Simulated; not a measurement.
A generator proposed this cell of Zn4Se3S.

Space group P3m1 (No. 156). a = 3.890 Å, b = 3.890 Å, c = 12.742 Å, α = 90.00°, β = 90.00°, γ = 120.00°
```csv
atom,site,symmetry,x,y,z
Zn,1a,3m.,0.0000,0.0000,0.0000
Zn,1a,3m.,0.0000,0.0000,0.5000
Zn,1b,3m.,0.3333,0.6667,0.2500
Zn,1c,3m.,0.6667,0.3333,0.7500
Se,1a,3m.,0.0000,0.0000,0.6875
Se,1b,3m.,0.3333,0.6667,0.4375
Se,1c,3m.,0.6667,0.3333,0.9375
S,1a,3m.,0.0000,0.0000,0.1875
```

All numbers below come from an electronic-structure code, DFT PBE, scalar-relativistic, plane waves, PAW. Plane waves to 420 eV, a k mesh through Γ of 6×6×2 on the computed 8-atom cell and Gaussian smearing (0.10 eV); no spin polarisation.

The zero of energy is the elements' standard structures at the same level; no fitted shifts are applied.

Question: Estimate its pressure, forces and energy as it stands.

Answer: The pressure is 6.2 GPa (the mean over three directions, positive in compression), the largest force is 0.72 eV/Å, and the energy is −0.69 eV/atom against the elements. The shortest distance is 2.38 Å.

Question: Is it a good guess?

Answer: A fair one: relaxing gains about 0.04 eV/atom in 8 ionic steps and ends at −0.730 eV/atom on the finer mesh. The symmetry stays P3m1 (No. 156). The volume per atom grows by 8.7 %, from 20.9 to 22.7 Å³. The shortest distance goes from 2.38 Å (Zn–S and Zn–Se) to 2.36 Å (Zn–S). Conventional cell: a = 3.999 Å, c = 13.106 Å. Zn on its first site is surrounded by 1 S at 2.36 Å and 3 Se at 2.47 Å; Se on its first site has 4 Zn at 2.46–2.48 Å; around S lie 4 Zn at 2.36–2.42 Å; 5 more sites not described.

The last run used a 12×12×2 mesh (in the run's order of axes) for its 8-atom cell and Gaussian smearing of 0.02 eV. The reference forms of S and Se are held partly by dispersion forces, which this level lacks. The relaxation can't lower the symmetry of the start, and the grade says only how near the guess is to its own end. A later test with randomly moved atoms came back to the same energy, though modes that don't fit the test's cell weren't probed.

Wall time of the runs with 8 atoms in the input, where recorded: PBE single point, 21 s; PBE cell relaxation (2 runs), 2.2 to 3.7 min each. They ran on one thread of AMD EPYC (Zen 3). Launch command: `dft run input.yaml --threads 1 --pin off --max-ram 2560MiB --backend cpu --events-out ev --progress --plain --runs-dir out`. Each time covers all that its run computed. The hosts were shared with other jobs. The program was a development build.
